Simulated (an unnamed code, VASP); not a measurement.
# SiC (V_Si-V_C (Si site 2) axial) in two plane-wave programs, part 2 of 3

Aim: how closely do two programs agree when they are given the same cell, functional and k mesh? The cell is taken from a series of runs on this material, whose earlier steps may have relaxed, scaled, displaced or heated it; both programs get it as it stands.

VASP 6.6.1 and the unnamed code.

So far. Step 3 (VASP: single point, PBE, pair 1): The run ends at a pressure of 0.11 GPa, with forces up to 0.69 eV/Å.

## (5) the unnamed code: single point, PBE, pair 2

Level of this step: the unnamed code beside VASP: Kohn-Sham DFT, plane waves, PBE (unnamed code).

With cell and atoms fixed, the geometry can't cause a difference; cores, projectors, grids and the points listed under the comparison can.

The cell is taken from a series of runs on this material, whose earlier steps may have relaxed, scaled, displaced or heated it; both programs get it as it stands.

input.yaml

```yaml
crystal:
  lattice:
    - [9.28241338, 5.35920398, 0.0]
    - [-9.28241348, 5.35920381, 0.0]
    - [0.0, 0.0, 10.12919782]
  atoms:
    - { symbol: Si, position: [-0.0008751282, -0.00055017873, 0.5003065677] }
    - { symbol: Si, position: [0.1670664497, 0.33333997889, 0.50029464707] }
[... 6 atom lines left out ...]
    - { symbol: Si, position: [0.33593150498, 0.33350871422, 0.74880866169] }
    - { symbol: Si, position: [-0.00077687783, -0.00122137266, 1.00058293341] }
    - { symbol: Si, position: [0.16803838639, 0.33424227779, 1.00052672664] }
    - { symbol: Si, position: [0.33256528745, 0.16593604102, 1.00101156514] }
[... 6 atom lines left out ...]
    - { symbol: C, position: [0.00022712306, 0.33338928883, 0.43817886958] }
[... 2 atom lines left out ...]
    - { symbol: C, position: [7.55758e-05, 0.16675913158, 0.93753907567] }
    - { symbol: C, position: [0.16580469985, -0.00056157981, 0.93795867926] }
    - { symbol: C, position: [0.33739816443, 0.33423888005, 0.93783839511] }
[... 1 atom line left out ...]
    - { symbol: Si, position: [0.16564219049, 0.83262614121, 0.50029458309] }
[... 1 atom line left out ...]
    - { symbol: Si, position: [7.554341e-05, 0.83373197456, 0.24966092176] }
[... 2 atom lines left out ...]
    - { symbol: Si, position: [-0.00324379152, 0.66395761569, 0.74880513516] }
[... 1 atom line left out ...]
    - { symbol: Si, position: [0.3328272452, 0.8332234867, 0.74903400959] }
    - { symbol: Si, position: [0.00014117914, 0.49974123165, 1.00100871914] }
    - { symbol: Si, position: [0.16467036609, 0.83255327016, 1.00052657519] }
    - { symbol: Si, position: [0.33349710281, 0.66590607719, 1.00057987454] }
    - { symbol: C, position: [-6.945186e-05, 0.49993486906, 0.18743560426] }
[... 1 atom line left out ...]
    - { symbol: C, position: [0.33345284464, 0.66679279792, 0.18685371737] }
[... 1 atom line left out ...]
    - { symbol: C, position: [0.16519173898, 0.8319761961, 0.68750062269] }
    - { symbol: C, position: [0.33373722402, 0.66711729569, 0.68744847611] }
    - { symbol: C, position: [-0.00059928786, 0.8330746136, 0.43690720934] }
    - { symbol: C, position: [0.16672486492, 0.66656216329, 0.4381213998] }
    - { symbol: C, position: [0.33330919509, 0.50002609775, 0.43691144799] }
    - { symbol: C, position: [-0.00467569176, 0.66320785113, 0.937831011] }
    - { symbol: C, position: [0.16690697973, 0.4999881251, 0.937962342] }
[... 4 atom lines left out ...]
    - { symbol: Si, position: [0.4990398162, 0.33244075765, 0.25146953412] }
    - { symbol: Si, position: [0.66635616871, 0.16614889609, 0.24984964219] }
[... 5 atom lines left out ...]
    - { symbol: Si, position: [0.66634008381, 0.33188560532, 1.00338700685] }
[... 3 atom lines left out ...]
    - { symbol: C, position: [0.83326936626, 0.16707924919, 0.18685136668] }
    - { symbol: C, position: [0.49887090738, 0.00026183049, 0.68755137945] }
[... 4 atom lines left out ...]
    - { symbol: C, position: [0.83302420187, 0.00043376319, 0.43813641977] }
[... 3 atom lines left out ...]
    - { symbol: Si, position: [0.50099922789, 0.50017629827, 0.49980377472] }
[... 2 atom lines left out ...]
    - { symbol: Si, position: [0.49974994905, 0.83372090154, 0.25029012661] }
    - { symbol: Si, position: [0.66636333192, 0.66765582555, 0.25134906876] }
    - { symbol: Si, position: [0.83367003607, 0.49976536991, 0.25147332929] }
[... 2 atom lines left out ...]
    - { symbol: Si, position: [0.49966998397, 0.50063930869, 1.00419117878] }
[... 1 atom line left out ...]
    - { symbol: Si, position: [0.83300633376, 0.66730584704, 1.00413595199] }
    - { symbol: C, position: [0.50091827893, 0.50006667204, 0.18840939269] }
[... 1 atom line left out ...]
    - { symbol: C, position: [0.83179085977, 0.66550518561, 0.18838384838] }
    - { symbol: C, position: [0.48771073978, 0.50097781154, 0.68126096996] }
    - { symbol: C, position: [0.6663647588, 0.83484245166, 0.68718972945] }
    - { symbol: C, position: [0.84496695156, 0.67961980401, 0.68131325513] }
[... 1 atom line left out ...]
    - { symbol: C, position: [0.66636033368, 0.66723132869, 0.43762876382] }
    - { symbol: C, position: [0.83317706739, 0.4998583431, 0.43797048933] }
    - { symbol: C, position: [0.50278510517, 0.6664093587, 0.93784996907] }
    - { symbol: C, position: [0.82995736988, 0.83002274839, 0.93784636081] }
  host:
    repeats: [2, 2, 1]
    atoms:
      - { symbol: Si, position: [0.0, 0.0, 0.49984857] }
      - { symbol: Si, position: [0.33333333, 0.66666667, 0.49984857] }
      # ... 22 more atoms of the perfect host
basis:
  ecutwfc: 420
  xc_grid: 2
hamiltonian:
  xc: pbe
kpoints:
  mp_grid: { grid: [1, 1, 1] }
magnetization:
  spin_polarized: true
  initial_magnetization: 2
  spin_locking: { lock_magnetization: hard }
scf:
  occupations: { method: fermi_dirac, width: 0.01 }
  max_iter: 60
output:
  forces: true
  charged_corrections:
    epsilon: [7.02, 7.02, 7.32]
    static_epsilon: [10.34, 10.34, 11.03]
    defect_position: [0.666667, 0.5, 0.843928]
checkpoint:
  read: "../q0_M2.relax_smeared.run"
  write: "../cc0.q0_M2.l1.4.run"
  compress: false
  write_wavefunctions: false
  write_every: 100000
```

Command:

```
$ dft run input.yaml --threads 4 --pin off --max-ram 14131MiB --backend cpu --events-out ev --progress --plain --runs-dir out
```

Numbers of over 12 decimals in the logs are rounded to 6 here.

Log:

```text
[...]
Crystal: 94 atoms, lattice volume = 1007.781 Å³
Basis set: ecut = 420 eV, 19671 PW (Γ), exchange–correlation on 144×144×144 points (8 copies of the dense FFT grid, shifted against one another)
Bands: 283, of which v1, the nominal top of the filled ones, is band 188 counted from 1 (187 counted from 0)
Symmetry: 1 space group operations
[...]
k-points: 1
[...]
atom  36  Si     0.02335323     0.02759052    -0.03376494
  atom  37  C      0.00948955    -0.00457301    -0.00301864
[...]
atom  91  C     -0.03124983     0.01908926    -0.09468685
  atom  92  C      0.03475420    -0.00898822    -0.07153882
  atom  93  C     -0.08340299     0.01714064     0.06517952
  atom  94  C     -0.05462733     0.06061764     0.06397952
  max |Σ_I F_I| component: 1.51e-4 eV/Å
--- Band table (eV) ---
  k-point 0 ↑: bands = [... 184 lower, 8.8344, 8.8368, 8.9525, 9.6244, 9.6437, 11.0828, 11.1195, 11.2993, ... 91 higher]
  k-point 0 ↓: bands = [... 184 lower, 8.8908, 8.9680, 9.2975, 10.4574, 10.5406, 11.1085, 11.1432, 11.3053, ... 91 higher]
```

Run time: 20 s. Hardware: 4 threads of Arm Neoverse V2, shared host; peak memory 1.8 GiB.

## (6) VASP: single point, PBE, pair 2

The same cell, functional, mesh and smearing now go to VASP, with its own data sets.

INCAR

```
SYSTEM = SiC
PREC = Accurate
ENCUT = 520
EDIFF = 1E-06
NELM = 200
ISMEAR = -1
SIGMA = 0.01
LREAL = Auto
ALGO = Normal
GGA = PE
NBANDS = 256
ISPIN = 2
MAGMOM = -0 -0 0 -0 -0 -0 0 0 0 0 0 -0 0 -0 -0 0 -0 0 0 0 0 -0 0 0 -0 -0 -0 -0 0 -0 0 0 0 0 0 0 -0 0 -0 -0 -0 -0 0 0 0 -0 0 0 0 0 0.03 0.03 0 0 0 0 -0 0 0 0 0 0 0 0.03 0.03 0.02 0 0.02 0 0 -0 0 -0 0 0.03 0.26 0.03 0 0.02 0 0 0 0 -0 0 -0 0.29 0 0.29 0 0 0 0 0
LORBIT = 11
LWAVE = .FALSE.
LCHARG = .FALSE.
ISIF = 2
NUPDOWN = 2
LASPH = .TRUE.
GGA_COMPAT = .FALSE.
NCORE = 2
```

POSCAR

```
SiC
1.0
    9.2824133794      5.3592039794      0.0000000000
   -9.2824134800      5.3592038053      0.0000000000
    0.0000000000      0.0000000000     10.1291978199
Si C
47 47
Direct
    0.9991248718      0.9994498213      0.5003065677
    0.1670664497      0.3333399789      0.5002946471
[... 6 atom lines left out ...]
    0.3359315050      0.3335087142      0.7488086617
    0.9992231222      0.9987786273      0.0005829334
    0.1680383864      0.3342422778      0.0005267266
    0.3325652875      0.1659360410      0.0010115651
[... 6 atom lines left out ...]
    0.9967562085      0.6639576157      0.7488051352
[... 2 atom lines left out ...]
    0.0001411791      0.4997412317      0.0010087191
    0.1646703661      0.8325532702      0.0005265752
    0.3334971028      0.6659060772      0.0005798745
[... 1 atom line left out ...]
    0.6663491215      0.3342592546      0.5018200066
[... 1 atom line left out ...]
    0.4990398162      0.3324407576      0.2514695341
[... 2 atom lines left out ...]
    0.5008008031      0.1696025464      0.7484858597
[... 1 atom line left out ...]
    0.8318852787      0.3351706358      0.7484860454
    0.5002457675      0.0011323448      0.0005858778
    0.6663400838      0.3318856053      0.0033870069
    0.8324594296      0.1672471841      0.0005816736
    0.5009992279      0.5001762983      0.4998037747
[... 1 atom line left out ...]
    0.8317198688      0.6655496811      0.4998742076
[... 1 atom line left out ...]
    0.6663633319      0.6676558256      0.2513490688
    0.8336700361      0.4997653699      0.2514733293
    0.5020146347      0.6673276139      0.7487680128
    0.8307355197      0.8316879637      0.7487624138
    0.4996699840      0.5006393087      0.0041911788
    0.6663712451      0.8343342403      0.0010335404
    0.8330063338      0.6673058470      0.0041359520
[... 4 atom lines left out ...]
    0.1675232139      0.3331522578      0.6875006667
    0.3322111875      0.1656557503      0.6872678401
[... 5 atom lines left out ...]
    0.3373981644      0.3342388801      0.9378383951
[... 3 atom lines left out ...]
    0.0004882521      0.4998076746      0.6872697917
    0.1651917390      0.8319761961      0.6875006227
[... 4 atom lines left out ...]
    0.9953243082      0.6632078511      0.9378310110
[... 3 atom lines left out ...]
    0.6663547603      0.3343610206      0.1879322026
[... 2 atom lines left out ...]
    0.6663240643      0.3225228109      0.6828405697
    0.8338333151      0.1677711434      0.6875512905
    0.4995261731      0.3330214349      0.4379541209
[... 2 atom lines left out ...]
    0.5000137790      0.1697159417      0.9377662018
[... 1 atom line left out ...]
    0.8326854514      0.3360688757      0.9377666279
    0.5009182789      0.5000666720      0.1884093927
[... 1 atom line left out ...]
    0.8317908598      0.6655051856      0.1883838484
    0.4877107398      0.5009778115      0.6812609700
    0.6663647588      0.8348424517      0.6871897294
    0.8449669516      0.6796198040      0.6813132551
[... 1 atom line left out ...]
    0.6663603337      0.6672313287      0.4376287638
    0.8331770674      0.4998583431      0.4379704893
    0.5027851052      0.6664093587      0.9378499691
    0.8299573699      0.8300227484      0.9378463608
```

KPOINTS

```
Automatic mesh
0
Gamma
1 1 1
0 0 0
```

Potentials, in the order of the species: Si and C (PBE family, release 64).

Command:

```
$ mpirun -np 8 vasp_gam
```

Log:

```text
[... set-up lines as in an earlier step ...]
 entering main loop
       N       E                     dE             d eps       ncg     rms          rms(c)
DAV:   1     0.224314685107E+04    0.22431E+04   -0.19512E+05  1024   0.140E+03
DAV:   2    -0.531024460128E+03   -0.27742E+04   -0.25950E+04  1328   0.279E+02
DAV:   3    -0.778428390141E+03   -0.24740E+03   -0.24423E+03  1248   0.807E+01
DAV:   4    -0.785089161343E+03   -0.66608E+01   -0.66314E+01  1248   0.147E+01
[...]
DAV:  16    -0.699935736700E+03   -0.28573E-05   -0.10226E-05  1224   0.578E-03    0.641E-03
DAV:  17    -0.699935739810E+03   -0.31098E-05   -0.39646E-06  1072   0.341E-03    0.334E-03
DAV:  18    -0.699935740663E+03   -0.85260E-06   -0.35435E-07   608   0.125E-03
   1 F= -.69993574E+03 E0= -.69993574E+03  d E =-.275943E-12  mag=     2.0000
```

From OUTCAR (step 6):

```text
  FREE ENERGIE OF THE ION-ELECTRON SYSTEM (eV)
  ---------------------------------------------------
  free  energy   TOTEN  =      -699.9357406628 eV

  energy  without entropy=     -699.9357406628  energy(sigma->0) =     -699.93574066

 magnetization (x)
# of ion       s       p       d       tot
------------------------------------------
    1       -0.000  -0.000   0.000  -0.000
    2       -0.000  -0.000   0.000  -0.000
    3       -0.000   0.000   0.000  -0.000
    4       -0.000   0.000   0.000  -0.000
    5       -0.000   0.000   0.000  -0.000
    6       -0.000   0.000   0.000  -0.000
    7       -0.001   0.007   0.000   0.006
    8       -0.000   0.001   0.000   0.000
    9       -0.001  -0.003   0.000  -0.004
   10        0.000   0.001   0.000   0.001
   11        0.000   0.001   0.000   0.001
   12       -0.000   0.000   0.000  -0.000
   13       -0.000   0.000   0.000  -0.000
[...]
--------------------------------------------------
tot          0.071   0.939   0.000   1.010
```

The run ends at a pressure of -0.31 GPa, with forces up to 0.40 eV/Å.

## (7) Differences

Compared:

```csv
quantity,unnamed code,VASP,difference
"total moment, fixed by the input (μB)",2.00,2.00,0.00
moment on C87 (μB),0.29,0.27,+0.02
moment on C89 (μB),0.29,0.27,+0.02
moment on C76 (μB),0.26,0.25,+0.02
```

Forces on 10 of the 94 atoms, those with the largest forces and the largest differences (eV/Å; atoms numbered as in POSCAR):

```csv
atom,"unnamed code x, y, z","VASP x, y, z"
Si9,"-0.119, 0.347, -0.167","-0.118, 0.344, -0.165"
Si19,"-0.351, -0.071, -0.165","-0.351, -0.070, -0.165"
Si37,"-0.053, -0.030, 0.377","-0.053, -0.029, 0.379"
Si39,"-0.001, 0.058, 0.368","0.001, 0.058, 0.368"
Si43,"0.249, -0.231, -0.134","0.248, -0.230, -0.134"
Si44,"0.316, -0.101, -0.131","0.316, -0.100, -0.129"
Si45,"0.071, -0.009, -0.192","0.066, -0.011, -0.187"
C59,"-0.046, -0.097, 0.078","-0.040, -0.105, 0.071"
C81,"0.029, -0.022, 0.034","0.024, -0.028, 0.025"
C94,"-0.055, 0.061, 0.064","-0.061, 0.056, 0.055"
```

The forces differ by 2.8 meV/Å r.m.s., which is 3.9 % of the r.m.s. force of 0.072 eV/Å (both taken over all components).

## (8) the unnamed code: single point, PBE, pair 3

With cell and atoms fixed, the geometry can't cause a difference; cores, projectors, grids and the points listed under the comparison can.

The cell is taken from a series of runs on this material, whose earlier steps may have relaxed, scaled, displaced or heated it; both programs get it as it stands.

input.yaml

```yaml
crystal:
  lattice:
    - [9.28241338, 5.35920398, 0.0]
    - [-9.28241348, 5.35920381, 0.0]
    - [0.0, 0.0, 10.12919782]
  atoms:
    - { symbol: Si, position: [-0.00079302439, -0.00075317219, 0.50067694558] }
    - { symbol: Si, position: [0.16698805951, 0.33374097849, 0.50069530697] }
[... 6 atom lines left out ...]
    - { symbol: Si, position: [0.3360995585, 0.33535868265, 0.74794584841] }
    - { symbol: Si, position: [-0.0011379707, -0.00137487367, 1.00027264201] }
    - { symbol: Si, position: [0.16724812923, 0.33386100514, 1.00034470607] }
    - { symbol: Si, position: [0.33214785059, 0.16622061738, 1.00056335713] }
[... 6 atom lines left out ...]
    - { symbol: C, position: [-9.488867e-05, 0.33342508855, 0.43808642944] }
[... 2 atom lines left out ...]
    - { symbol: C, position: [-0.00079285995, 0.16663540815, 0.93746718342] }
    - { symbol: C, position: [0.16579131683, -0.00046382316, 0.93787929383] }
    - { symbol: C, position: [0.33489260115, 0.3331028385, 0.93768140029] }
[... 1 atom line left out ...]
    - { symbol: Si, position: [0.16572495695, 0.83311121586, 0.500689961] }
[... 1 atom line left out ...]
    - { symbol: Si, position: [-5.104256e-05, 0.83366013713, 0.24987338048] }
[... 2 atom lines left out ...]
    - { symbol: Si, position: [-0.00334762431, 0.66558647836, 0.74794881151] }
[... 1 atom line left out ...]
    - { symbol: Si, position: [0.33326428981, 0.83355333633, 0.74860669232] }
    - { symbol: Si, position: [0.0005650973, 0.50040991738, 1.00056640548] }
    - { symbol: Si, position: [0.16546363559, 0.83297849614, 1.00034249343] }
    - { symbol: Si, position: [0.33383883311, 0.66612344698, 1.00027861773] }
    - { symbol: C, position: [-5.743531e-05, 0.5001645086, 0.18732161954] }
[... 1 atom line left out ...]
    - { symbol: C, position: [0.33339915427, 0.66696021893, 0.18673163842] }
[... 1 atom line left out ...]
    - { symbol: C, position: [0.16729900982, 0.83336427788, 0.68764287875] }
    - { symbol: C, position: [0.33387443995, 0.66742717327, 0.68770646699] }
    - { symbol: C, position: [-0.00053131172, 0.83315716824, 0.4365594091] }
    - { symbol: C, position: [0.16670054709, 0.66679658475, 0.43815696851] }
    - { symbol: C, position: [0.33323847698, 0.50004570261, 0.43655882471] }
    - { symbol: C, position: [-0.00220851228, 0.66454675519, 0.93768597312] }
    - { symbol: C, position: [0.16691667696, 0.50009835001, 0.93788126059] }
[... 3 atom lines left out ...]
    - { symbol: Si, position: [0.83277063839, 0.16715590261, 0.50053236445] }
[... 1 atom line left out ...]
    - { symbol: Si, position: [0.66635298981, 0.16663917478, 0.24964718124] }
[... 5 atom lines left out ...]
    - { symbol: Si, position: [0.66637026757, 0.33452935232, 1.00257906352] }
[... 3 atom lines left out ...]
    - { symbol: C, position: [0.83308308346, 0.16714608217, 0.18673276193] }
[... 5 atom lines left out ...]
    - { symbol: C, position: [0.83293893793, 0.00034490748, 0.43813630043] }
[... 3 atom lines left out ...]
    - { symbol: Si, position: [0.50052601957, 0.49985826186, 0.50428504498] }
[... 1 atom line left out ...]
    - { symbol: Si, position: [0.83217095183, 0.66566590054, 0.50419574753] }
    - { symbol: Si, position: [0.49986238786, 0.83372783377, 0.25029320581] }
    - { symbol: Si, position: [0.66634110041, 0.66701441223, 0.25182289505] }
    - { symbol: Si, position: [0.83371702767, 0.50037651911, 0.25166485549] }
[... 2 atom lines left out ...]
    - { symbol: Si, position: [0.49909404048, 0.49930358468, 1.00156310583] }
[... 1 atom line left out ...]
    - { symbol: Si, position: [0.83363711868, 0.66657240025, 1.0016299158] }
    - { symbol: C, position: [0.50077580512, 0.5000002138, 0.1872443167] }
[... 1 atom line left out ...]
    - { symbol: C, position: [0.83192710073, 0.6655688768, 0.1872718185] }
    - { symbol: C, position: [0.48895952598, 0.49886859951, 0.68441326705] }
    - { symbol: C, position: [0.66634555589, 0.83355440045, 0.68739679071] }
    - { symbol: C, position: [0.84382623581, 0.67629394619, 0.68433797265] }
[... 1 atom line left out ...]
    - { symbol: C, position: [0.66635041722, 0.66654602108, 0.43859026345] }
    - { symbol: C, position: [0.83333275763, 0.50025850756, 0.43816241643] }
    - { symbol: C, position: [0.50233731501, 0.6662711846, 0.93766355333] }
    - { symbol: C, position: [0.83033346046, 0.83023163724, 0.93766680215] }
  host:
    repeats: [2, 2, 1]
    atoms:
      - { symbol: Si, position: [0.0, 0.0, 0.49984857] }
      - { symbol: Si, position: [0.33333333, 0.66666667, 0.49984857] }
      # ... 22 more atoms of the perfect host
basis:
  ecutwfc: 420
  xc_grid: 2
hamiltonian:
  xc: pbe
kpoints:
  mp_grid: { grid: [1, 1, 1] }
magnetization:
  spin_polarized: true
  initial_magnetization: 2
  spin_locking: { lock_magnetization: hard }
scf:
  occupations: { method: fermi_dirac, width: 0.01 }
  max_iter: 60
output:
  forces: true
  charged_corrections:
    epsilon: [7.02, 7.02, 7.32]
    static_epsilon: [10.34, 10.34, 11.03]
    defect_position: [0.666667, 0.5, 0.843928]
checkpoint:
  read: "../q0_M2.relax_smeared.run"
  write: "../cc0.q0_M2.l0.5.run"
  compress: false
  write_wavefunctions: false
  write_every: 100000
```

Command:

```
$ dft run input.yaml --threads 4 --pin off --max-ram 14131MiB --backend cpu --events-out ev --progress --plain --runs-dir out
```

Log:

```text
[...]
Crystal: 94 atoms, lattice volume = 1007.781 Å³
Basis set: ecut = 420 eV, 19671 PW (Γ), exchange–correlation on 144×144×144 points (8 copies of the dense FFT grid, shifted against one another)
Bands: 283, of which v1, the nominal top of the filled ones, is band 188 counted from 1 (187 counted from 0)
Symmetry: 1 space group operations
[...]
k-points: 1
[...]
atom  36  Si    -0.02859678    -0.03543064     0.04056658
  atom  37  C     -0.01246282     0.00542718     0.00369556
[...]
atom  91  C      0.03680016    -0.02320863     0.11903221
  atom  92  C     -0.04374454     0.01136505     0.08807355
  atom  93  C      0.11218585    -0.02179103    -0.08177545
  atom  94  C      0.07194191    -0.08235862    -0.08023921
  max |Σ_I F_I| component: 2.22e-5 eV/Å
--- Band table (eV) ---
  k-point 0 ↑: bands = [... 184 lower, 8.8548, 8.8556, 8.9527, 9.4599, 9.4896, 11.0539, 11.1046, 11.3352, ... 91 higher]
  k-point 0 ↓: bands = [... 184 lower, 8.9135, 8.9630, 9.1381, 10.2408, 10.3520, 11.0819, 11.1305, 11.3416, ... 91 higher]
```

Run time: 21 s. Hardware: 4 threads of Arm Neoverse V2, shared host; peak memory 1.8 GiB.

(Part 2 of 3 ends here.)

[Lines on the potential files, build, host, timing and source positions are cut from VASP's logs without a mark.]

[Logs are printed without paths, hosts, clocks, repeated set-up lines and the standing remarks that a program may print on its own settings, such as how far it seeks lower states.]

[Hosts, paths, dates, database ids (printed as entryN), source tags and the programs' standing remarks are cut or masked in the printed files.]

[VASP runs that did not converge can be left out without a line of their own.]
